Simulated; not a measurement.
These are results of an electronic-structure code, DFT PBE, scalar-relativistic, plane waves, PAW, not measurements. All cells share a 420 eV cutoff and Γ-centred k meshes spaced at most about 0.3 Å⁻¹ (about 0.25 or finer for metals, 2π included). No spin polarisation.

All energies are static (0 K, no zero-point motion).

Compare these two cells of Sc₂Ta, each relaxed at this level.

A.

```
CELL_PARAMETERS angstrom
3.12026 0.00000 0.00000
-1.56013 2.70223 0.00000
0.00000 0.00000 15.48040
ATOMIC_POSITIONS crystal
Sc 0.33333 0.66667 0.41436
Sc 0.66667 0.33333 0.58564
Sc 0.33333 0.66667 0.76479
Sc 0.66667 0.33333 0.23521
Ta 0.33333 0.66667 0.07821
Ta 0.66667 0.33333 0.92179
```

B.

```
CELL_PARAMETERS angstrom
4.82384 -2.74209 0.00000
4.82384 2.74209 0.00000
0.00000 0.00000 4.90662
ATOMIC_POSITIONS crystal
Sc 0.83071 0.48787 0.25000
Sc 0.48787 0.83071 0.75000
Sc 0.51213 0.16929 0.25000
Sc 0.16929 0.51213 0.75000
Ta 0.85908 0.14092 0.75000
Ta 0.14092 0.85908 0.25000
```

Question: Which form is favoured at zero pressure, and by what margin per atom?

Answer: B is lower, by 77 meV/atom. A has Sc and Ta ordered on hcp sites, space group P-3m1 (No. 164), 21.8 Å³/atom and no gap on its mesh; B has Sc and Ta ordered on hcp sites, space group Cmcm (No. 63), 21.6 Å³/atom and no gap. Even the lower one lies +0.10 eV/atom against the reference forms of the elements (uncorrected), so neither is stable at this level. In A, Sc on its first site is surrounded by 12 Sc at 3.12–3.31 Å; Sc on its second site has 3 Ta at 3.03 Å and 9 Sc at 3.12–3.31 Å; Ta has 9 Ta at 3.02–3.12 Å and 3 Sc at 3.03 Å. In B, Sc has 3 Ta at 3.00–3.07 Å, 7 Sc at 3.07–3.25 Å and 2 Ta at 3.29 Å; Ta has 2 Ta at 2.90 Å, 6 Sc at 3.00–3.07 Å and 4 Sc at 3.29 Å. Both come from invented guesses.

Spin–orbit coupling, which can matter for Ta, is left out. Cells relaxed within their symmetry can be saddle points.
